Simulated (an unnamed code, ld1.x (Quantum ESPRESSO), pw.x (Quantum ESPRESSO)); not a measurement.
Equation-of-state test of one PAW potential (C)

carbon, PAW, made with ld1.x (Quantum ESPRESSO) 7.5 (LDA (PW92), scalar-relativistic). Core [He], reference 2s2 2p2. Waves: 2s (bound): rcut 1.10, rcutus 1.20 bohr; 2s channel at 3.45 Ry: rcut 1.10, rcutus 1.20 bohr; 2p (bound): rcut 2.25, rcutus 2.90 bohr; 2p channel at 0.25 Ry: rcut 2.25, rcutus 2.90 bohr; 3d channel at -0.1 Ry: rcut 2.35, rcutus 2.60 bohr; 3d channel at 0.4 Ry: rcut 2.35, rcutus 2.60 bohr. Local part: all-electron potential smoothed inside 2.10 bohr (lloc = -1). Core correction: a·sin(br)/r model core, default radius (core density twice the valence density). Augmentation charge: PSQ, inside the norm-conserving radii.

Atomic tests: cutoffs needed: 8 Ry and 21 Ry (the cutoffs (Ry, on a coarse ladder) from which the occupation-weighted sum of valence levels, in a spherical-Bessel basis at the reference potential, stays within 10 and 1 mRy of its value at 400 Ry); ghost test: no extra level below or beside the all-electron valence levels (s, p, d, f tested) (spherical-Bessel basis up to 400 Ry, 20 bohr box); largest excitation error: -14 meV (all-electron minus pseudo) for 2s1 2p0, out of 7 test configurations.

Crystal test: bcc C in pw.x 7.5, no spin, 18³ k-points, Fermi–Dirac smearing 0.01 Ry, cutoffs 40/340 Ry. The reference is all-electron LAPW (unnamed code) with the same functional, mesh and smearing; V0 and B0 come from Birch–Murnaghan fits to the pressures at five volumes. Errors are pseudo minus all-electron; Δ is the rms difference of the E(V) curves that follow from these fits, minima aligned, over ±6 % about the mean V0. Mesh and smearing are coarse, so the numbers serve the comparison and aren't converged zero-temperature values; the lattice is a test structure that the element need not adopt.

```tsv
V (Å³/atom)	P all-electron (GPa)	P pseudo (GPa)
5.884	18.18	132.69
6.039	10.98	120.68
6.194	4.60	108.82
6.349	-1.05	97.28
6.504	-6.05	86.20
```

All-electron: a0 = 2.329 Å (V0 = 6.32 Å³/atom), B0 = 221.9 GPa.

Pseudopotential: converged, but broken (pressure over 100 GPa off). The pressure does not cross zero within the volumes sampled, so no fit is given. The largest radius (2.90 bohr) exceeds half the bond length (1.89 bohr), so the spheres overlap, which is one possible source of error among others. A pressure error of this size marks a broken potential; the numbers have no physical meaning.

Problem. At the middle volume, how do free energy and pressure move when the wave cutoff is lowered (ecutrho held at 340 Ry)?

Solution.

| cutoff (Ry) | shift of F (meV/atom) | shift of P (GPa) |
| --- | --- | --- |
| 18 | +54.5 | -1.40 |
| 24 | +11.0 | -0.93 |
| 32 | +4.0 | +0.34 |

The run at the middle volume (195 k-points, 8 iterations) took about 4.2 s on one core of a shared host (Neoverse-V1, 32 threads, 247 GiB, load 26).
